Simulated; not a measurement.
**Quantum confinement in hydrogen-ended wires of Ge**

Calculated with an electronic-structure code (density functional theory, PAW, plane waves); no spin–orbit coupling unless a column names it. Atoms relaxed with PBEsol in boxes with about 10 Å of vacuum, surfaces ended by hydrogen without reconstruction; other functionals are single points on them.

```
formula  radius as cut (Å)  PBEsol gap (eV)  HSE06 gap (eV)
Ge26H30                4.2             2.54            3.33
Ge28H26                4.2             2.47            3.23
Ge44H34                5.4             2.02            2.73
```

How does the HSE06 gap change from the smallest to the largest?

From 3.33 eV at 26 core atoms to 2.73 eV at 44: confinement raises the gap as the crystal shrinks. These are gaps between one-electron levels; optical gaps lie lower by the binding of electron and hole.

Both functionals give the same order, with the gap narrowing as the wire thickens. Squeezing the carriers across the axis raises their kinetic energy, pushing the conduction edge up and the valence edge down, while hydrogen saturates the dangling bonds that would otherwise put states in the gap. The fall from 4.2 to 5.4 Å is gentler than the inverse-square law of a hard-walled effective-mass model, probably because the wavefunctions spill into the Ge–H shell and the bands are not parabolic so far from their edges.

Radius alone does not fix the gap: Ge26H30 and Ge28H26 share the same nominal value yet differ, which suggests an influence of cross-section shape and hydrogen coverage. The hybrid functional widens the gap slightly more in the thinner wires, so a rigid shift of the PBEsol values would be only approximate. Whether the gaps are direct, which matters for light emission because bulk germanium is indirect, cannot be read from their sizes.

Cost: 6 timed runs behind this (inputs of 54 to 78 atoms) took 4.6 s to 3.3 min of wall time each (median 40 s), on one NVIDIA GB200 or GB300 GPU, with 8 threads of Arm Neoverse V2. Of these: PBEsol relaxation (2 runs, 56 to 78 atoms), 8.3 to 29 s each; HSE06 single point (3 runs, 54 to 78 atoms), 52 s to 3.3 min each. Launch command of the longest: `dft run in.yaml --threads 8 --pin off --max-ram 118750MiB --runs-dir r --events-out ev --progress --plain --backend cuda --devices 0,`. This isn't a like-for-like benchmark. The hosts were shared with other jobs. The program was a development build.
